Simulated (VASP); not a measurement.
VASP 6.6.1, PBE single-point calculation, GeSe (strained rocksalt)

INCAR

```
LCHARG = .FALSE.
SIGMA = 0.02
ISMEAR = -1
ISIF = 2
NELM = 120
EDIFF = 1E-7
LWAVE = .FALSE.
NSW = 0
PREC = Accurate
ENCUT = 520
IBRION = -1
LREAL = .FALSE.
NBANDS = 17
LASPH = .TRUE.
GGA = PE
```

KPOINTS

```
KPOINTS created by Atomic Simulation Environment
0
Gamma
8 8 8
0 0 0
```

KPOINTS_OPT

```
special points
7
Reciprocal
0.0000000000 0.0000000000 0.0000000000 1
0.5000000000 0.0000000000 0.5000000000 1
0.6250000000 0.2500000000 0.6250000000 1
0.3750000000 0.3750000000 0.7500000000 1
0.5000000000 0.5000000000 0.5000000000 1
0.5000000000 0.2500000000 0.7500000000 1
-0.0260420000 -0.0187170000 0.4890950000 1
```

POSCAR

```
Ge Se
 1.0000000000000000
     0.0000000000000000    2.7546727541000000    2.7546727541000000
     2.7546727541000000    0.0000000000000000    2.7546727541000000
     2.7546727541000000    2.7546727541000000    0.0000000000000000
 Ge  Se
   1   1
Cartesian
  0.0000000000000000  0.0000000000000000  0.0000000000000000
  2.7546727541000000  2.7546727541000000  2.7546727541000000
```

VASP ran with the recommended PBE PAW datasets (20 valence electrons in the cell).

Command

```
mpirun -np 1 vasp_std
```

OSZICAR

```
N       E                     dE             d eps       ncg     rms          rms(c)
DAV:   1     0.119577017019E+03    0.11958E+03   -0.10297E+04  1096   0.249E+03
DAV:   2     0.595697372100E+01   -0.11362E+03   -0.10902E+03  1034   0.483E+02
DAV:   3    -0.808320774358E+01   -0.14040E+02   -0.13927E+02  1190   0.101E+02
DAV:   4    -0.845018939623E+01   -0.36698E+00   -0.36664E+00  1140   0.161E+01
DAV:   5    -0.845461930899E+01   -0.44299E-02   -0.44296E-02  1219   0.213E+00    0.351E+00
DAV:   6    -0.838436214859E+01    0.70257E-01   -0.17039E-01  1439   0.276E+00    0.214E+00
DAV:   7    -0.838541323324E+01   -0.10511E-02   -0.38243E-02  1120   0.975E-01    0.893E-01
DAV:   8    -0.838688637515E+01   -0.14731E-02   -0.46585E-03  1289   0.785E-01    0.857E-02
DAV:   9    -0.838686107336E+01    0.25302E-04   -0.50392E-04  1378   0.328E-01    0.324E-02
DAV:  10    -0.838688264542E+01   -0.21572E-04   -0.65351E-05  1184   0.538E-02    0.944E-03
DAV:  11    -0.838688407110E+01   -0.14257E-05   -0.18863E-05  1388   0.624E-02    0.304E-03
DAV:  12    -0.838688391103E+01    0.16007E-06   -0.11099E-06  1105   0.756E-03    0.205E-03
DAV:  13    -0.838688366086E+01    0.25017E-06   -0.15502E-07  1044   0.492E-03    0.729E-04
DAV:  14    -0.838688362216E+01    0.38699E-07   -0.24813E-08   576   0.944E-04
   1 F= -.83868836E+01 E0= -.83868830E+01  d E =-.114462E-05
       N       E                     dE             ncg
DAV:   1     0.332693730969E+03   -0.48370E+04      255
DAV:   2    -0.438659337897E+03   -0.77135E+03      270
DAV:   3    -0.528392675800E+03   -0.89733E+02      288
DAV:   4    -0.530474165300E+03   -0.20815E+01      306
DAV:   5    -0.530500159033E+03   -0.25994E-01      282
DAV:   6    -0.530500789137E+03   -0.63010E-03      321
DAV:   7    -0.530500810488E+03   -0.21350E-04      283
DAV:   8    -0.530500811347E+03   -0.85959E-06      303
DAV:   9    -0.530500811379E+03   -0.32181E-07      218
```

From OUTCAR

```
k-points           NKPTS =     29   k-points in BZ     NKDIM =     29   number of bands    NBANDS=     17

   NELECT =      20.0000    total number of electrons

   dimension x,y,z NGX =    30 NGY =   30 NGZ =   30
   dimension x,y,z NGXF=    60 NGYF=   60 NGZF=   60

  energy-cutoff  :      520.00
  volume of cell :       41.81
      direct lattice vectors                 reciprocal lattice vectors
     0.000000000  2.754672754  2.754672754    -0.181509763  0.181509763  0.181509763
     2.754672754  0.000000000  2.754672754     0.181509763 -0.181509763  0.181509763
     2.754672754  2.754672754  0.000000000     0.181509763  0.181509763 -0.181509763

 k-points in reciprocal lattice and weights: KPOINTS created by Atomic Simulation Env
   0.00000000  0.00000000  0.00000000       0.002
   0.12500000  0.00000000  0.00000000       0.016
   0.25000000  0.00000000  0.00000000       0.016
   0.37500000  0.00000000  0.00000000       0.016
   0.50000000  0.00000000  0.00000000       0.008
   0.12500000  0.12500000  0.00000000       0.012
   0.25000000  0.12500000  0.00000000       0.047
   0.37500000  0.12500000  0.00000000       0.047
   ...

 E-fermi :   6.0918

 k-point     1 :       0.0000    0.0000    0.0000
  band No.  band energies     occupation
      1     -19.2508      2.00000
      2     -19.2508      2.00000
      3     -19.2462      2.00000
      4     -19.2462      2.00000
      5     -19.2462      2.00000
      6      -9.5015      2.00000
      7       0.6944      2.00000
      8       3.4201      2.00000
      9       3.4201      2.00000
     10       3.4201      2.00000
     11      10.1808      0.00000
     12      10.1808      0.00000
     13      10.1808      0.00000
     14      11.7782      0.00000
     15      11.7782      0.00000
     16      11.7782      0.00000
     17      14.3001      0.00000

 k-point     2 :       0.1250    0.0000    0.0000
  band No.  band energies     occupation
      1     -19.2512      2.00000
      2     -19.2512      2.00000
      3     -19.2460      2.00000
      4     -19.2455      2.00000
      5     -19.2455      2.00000
      6      -9.3335      2.00000
      7      -0.2301      2.00000
      8       3.4267      2.00000
      9       3.4267      2.00000
     10       4.0480      2.00000
     11       9.2841      0.00000
     12       9.2841      0.00000
     13       9.3752      0.00000
     14      11.8229      0.00000
     15      12.2200      0.00000
     16      12.2200      0.00000
     17      15.5896      0.00000

 k-point     3 :       0.2500    0.0000    0.0000
  band No.  band energies     occupation
      1     -19.2525      2.00000
      2     -19.2525      2.00000
      3     -19.2456      2.00000
      4     -19.2434      2.00000
      5     -19.2434      2.00000
      6      -8.8594      2.00000
      7      -1.8540      2.00000
      8       3.4750      2.00000
      9       3.4750      2.00000
     10       4.8689      2.00000
     11       7.8999      0.00000
     12       7.8999      0.00000
     13       8.0673      0.00000
     14      12.4159      0.00000
     15      13.4316      0.00000
     16      13.4316      0.00000
     17      18.2175      0.00000

 k-point     4 :       0.3750    0.0000    0.0000
  band No.  band energies     occupation
      1     -19.2540      2.00000
      2     -19.2540      2.00000
      3     -19.2452      2.00000
      4     -19.2411      2.00000
      5     -19.2411      2.00000
      6      -8.2175      2.00000
      7      -3.3160      2.00000
      8       3.5859      2.00000
      9       3.5859      2.00000
     10       5.4570      2.00000
     11       6.8523      0.00000
     12       6.8523      0.00000
     13       6.9507      0.00000
     14      13.9152      0.00000
     15      15.3091      0.00000
     16      15.3091      0.00000
     17      18.7036      0.00000

 k-point     5 :       0.5000    0.0000    0.0000
  band No.  band energies     occupation
      1     -19.2546      2.00000
      2     -19.2546      2.00000
      3     -19.2451      2.00000
      4     -19.2402      2.00000
      5     -19.2402      2.00000
      6      -7.8490      2.00000
      7      -3.9752      2.00000
      8       3.6606      2.00000
      9       3.6606      2.00000
     10       5.9205      1.99962
     11       6.2630      0.00038
     12       6.4488      0.00000
     13       6.4488      0.00000
     14      15.5192      0.00000
     15      17.0334      0.00000
     16      17.4477      0.00000
     17      17.4477      0.00000

 k-point     6 :       0.1250    0.1250    0.0000
  band No.  band energies     occupation
      1     -19.2524      2.00000
      2     -19.2502      2.00000
      3     -19.2467      2.00000
      4     -19.2449      2.00000
      5     -19.2449      2.00000
      6      -9.2783      2.00000
      7      -0.2932      2.00000
      8       3.0321      2.00000
      9       3.0321      2.00000
     10       4.7754      2.00000
     11       7.7515      0.00000
     12      10.2253      0.00000
     13      10.2253      0.00000
     14      10.8285      0.00000
     15      12.9413      0.00000
     16      12.9413      0.00000
     17      14.5496      0.00000

 k-point     7 :       0.2500    0.1250    0.0000
  band No.  band energies     occupation
      1     -19.2541      2.00000
      2     -19.2505      2.00000
      3     -19.2466      2.00000
      4     -19.2435      2.00000
      5     -19.2430      2.00000
      6      -8.9080      2.00000
      7      -1.3990      2.00000
      8       2.7857      2.00000
      9       2.9350      2.00000
     10       4.9937      2.00000
     11       7.0264      0.00000
     12       9.5519      0.00000
     13       9.6039      0.00000
     14      10.8594      0.00000
     15      13.9889      0.00000
     16      14.1952      0.00000
     17      16.0984      0.00000

 k-point     8 :       0.3750    0.1250    0.0000
  band No.  band energies     occupation
      1     -19.2556      2.00000
      2     -19.2519      2.00000
      3     -19.2457      2.00000
      4     -19.2420      2.00000
      5     -19.2408      2.00000
      6      -8.3154      2.00000
      7      -2.7905      2.00000
      8       2.7899      2.00000
      9       2.8787      2.00000
     10       4.4179      2.00000
     11       7.3042      0.00000
     12       8.3571      0.00000
     13       8.7809      0.00000
     14      11.8416      0.00000
     15      15.4969      0.00000
     16      16.0344      0.00000
     17      18.4712      0.00000

 k-point     9 :       0.5000    0.1250    0.0000
  band No.  band energies     occupation
      1     -19.2559      2.00000
      2     -19.2534      2.00000
      3     -19.2447      2.00000
      4     -19.2410      2.00000
      5     -19.2399      2.00000
      6      -7.8094      2.00000
      7      -3.7275      2.00000
      8       2.4742      2.00000
      9       3.0712      2.00000
     10       4.4772      2.00000
     11       7.2274      0.00000
     12       7.3607      0.00000
     13       8.6006      0.00000
     14      13.7049      0.00000
     15      16.3859      0.00000
     16      17.4945      0.00000
     17      17.7262      0.00000

 k-point    10 :      -0.3750    0.1250    0.0000
  band No.  band energies     occupation
      1     -19.2549      2.00000
      2     -19.2539      2.00000
      3     -19.2446      2.00000
      4     -19.2409      2.00000
      5     -19.2408      2.00000
      6      -7.9329      2.00000
      7      -3.5352      2.00000
      8       2.1151      2.00000
      9       3.5407      2.00000
     10       5.1115      2.00000
     11       6.7308      0.00000
     12       6.7780      0.00000
     13       9.1500      0.00000
     14      13.9678      0.00000
     15      15.1491      0.00000
     16      16.4299      0.00000
     17      18.2884      0.00000

 k-point    11 :      -0.2500    0.1250    0.0000
  band No.  band energies     occupation
      1     -19.2535      2.00000
      2     -19.2530      2.00000
      3     -19.2452      2.00000
      4     -19.2429      2.00000
      5     -19.2418      2.00000
      6      -8.5256      2.00000
      7      -2.4159      2.00000
      8       2.1198      2.00000
      9       3.8849      2.00000
     10       5.6828      2.00000
     11       6.5951      0.00000
     12       6.8766      0.00000
     13       9.8389      0.00000
     14      12.5028      0.00000
     15      13.3620      0.00000
     16      15.9736      0.00000
     17      16.9721      0.00000

 ...

  Total        1.4968348      1.4968348      1.4968348      0.0000000      0.0000000     -0.0000000
  in kB       57.3646578     57.3646578     57.3646578      0.0000000      0.0000000     -0.0000000
  external PRESSURE =      57.3646578 kB  Pullay stress =       0.0000000 kB

 POSITION                                       TOTAL-FORCE (eV/Angst)
 -----------------------------------------------------------------------------------
      0.00000      0.00000      0.00000        -0.000000      0.000000      0.000000
      2.75467      2.75467      2.75467         0.000000     -0.000000     -0.000000
 -----------------------------------------------------------------------------------
    total drift:                               -0.000000      0.000000      0.000000

  FREE ENERGIE OF THE ION-ELECTRON SYSTEM (eV)
  ---------------------------------------------------
  free  energy   TOTEN  =        -8.3868836222 eV

  energy  without entropy=       -8.3868824775  energy(sigma->0) =       -8.38688305
```

```
gap between bands v and c : 0.00 eV
least direct gap          : 0.00 eV
pressure                  : 5.7 GPa
```

Band v is the last that the valence electrons fill when counted band by band, and c is the next.

The run took about 21 s on one core of a shared host (Intel Xeon Platinum 8488C) and held 0.19 GiB at most.
